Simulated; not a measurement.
**What settings do to one calculation: Hf started on a Zn site in rutile ZnF2, 12 atoms, charge +1**

unnamed code (PAW, plane waves), atoms fixed. The base input:

```yaml
crystal:
  lattice:
    - [4.717118, 0.000000, 0.000000]
    - [0.000000, 4.717118, 0.000000]
    - [0.000000, 0.000000, 6.257242]
  atoms:
    - { symbol: Zn, position: [0.006193, 0.998503, 0.998840] }
    - { symbol: Zn, position: [0.999423, 0.001356, 0.501550] }
    - { symbol: Zn, position: [0.497850, 0.497274, 0.751534] }
    - { symbol: Hf, position: [0.497387, 0.492819, 0.251613], spin: 0.143 }
    - { symbol: F, position: [0.303851, 0.303964, 0.001075], spin: 0.143 }
    - { symbol: F, position: [0.301558, 0.309142, 0.496484], spin: 0.143 }
    - { symbol: F, position: [0.697580, 0.697101, 0.003798], spin: 0.143 }
    - { symbol: F, position: [0.699763, 0.693819, 0.496194], spin: 0.143 }
    - { symbol: F, position: [0.197524, 0.815094, 0.250684], spin: 0.143 }
    - { symbol: F, position: [0.195653, 0.806060, 0.750356] }
    - { symbol: F, position: [0.796958, 0.194856, 0.255441], spin: 0.143 }
    - { symbol: F, position: [0.803549, 0.192515, 0.747579] }
kpoints:
  mp_grid: { grid: [2, 2, 2], shift: [0.5, 0.5, 0.5] }
hamiltonian:
  xc: pbesol
total_charge: 1
magnetization:
  spin_polarized: true
scf:
  occupations: { method: fermi_dirac, width: 0.01 }
output:
  forces: true
  eigenvalues: true
  populations: true
  charged_corrections: { epsilon: 9 }
```

Command:

```sh
dft run in.yaml --threads 8 --pin off --max-ram 13300MiB --runs-dir r --events-out ev --progress --plain
```

It converged in 16 iterations and 4.5 s of wall time on 8 threads of a Neoverse-V1 processor, on a host shared with other runs; peak host memory 0.68 GiB; largest force component 1.26 eV/Å. The cutoff was the default, 420 eV. The base isn't a converged reference: it has few k points, and its atoms are unrelaxed. Each run below changes the keys shown and caps the iterations.

| run | changed | ending | iterations | free energy less the base (meV per atom) | rms change of forces (eV/Å) | change of pressure (GPa) | wall time (s, shared host) |
| --- | --- | --- | --- | --- | --- | --- | --- |
| 1 | max_iter 9 | not converged | – | – | – | – | – |
| 2 | xc_grid 1 (2 is the default), max_iter 60 | converged | 17 | 0.0 | 0.000 | – | 4.3 CPU |
| 3 | initial_magnetization 2, max_iter 50, k points a 2×2×1 mesh centred on Γ | converged | 16 | -37.7 | 0.163 | – | 2.5 CPU |
| 4 | initial_magnetization 1, width 0.001 eV, ecutwfc 480 eV, max_iter 50 | converged | 17 | -4.4 | 0.002 | – | 6 CPU |
| 5 | accuracy high, max_iter 90 | converged | 17 | 0.0 | 0.000 | – | 5.3 CPU |
| 6 | max_iter 14 | not converged | – | – | – | – | – |

Problem. Which changes leave the result alone, and which of the same physical model moves the forces most?

Solution. The forces move by under 0.002 eV/Å in runs 2, 5. Run 3 (initial_magnetization 2, max_iter 50, k points a 2×2×1 mesh centred on Γ) moves them most among the runs with the same functional, charge and dispersion term, by 0.163 eV/Å.

Problem. Why did some runs give no result?

Solution. - run 1: did not converge after 9 iterations: dr2 = 6.61e-4 (threshold 1.00e-7), under the density mixer `msr1`, which `scf.mixing.algorithm: auto` chose by the deck's other keys (type `scf.mixing.algorithm: msr1` to keep it);
- run 6: did not converge after 14 iterations: dr2 = 1.23e-7 (threshold 1.00e-7), under the density mixer `msr1`, which `scf.mixing.algorithm: auto` chose by the deck's other keys (type `scf.mixing.algorithm: msr1` to keep it);
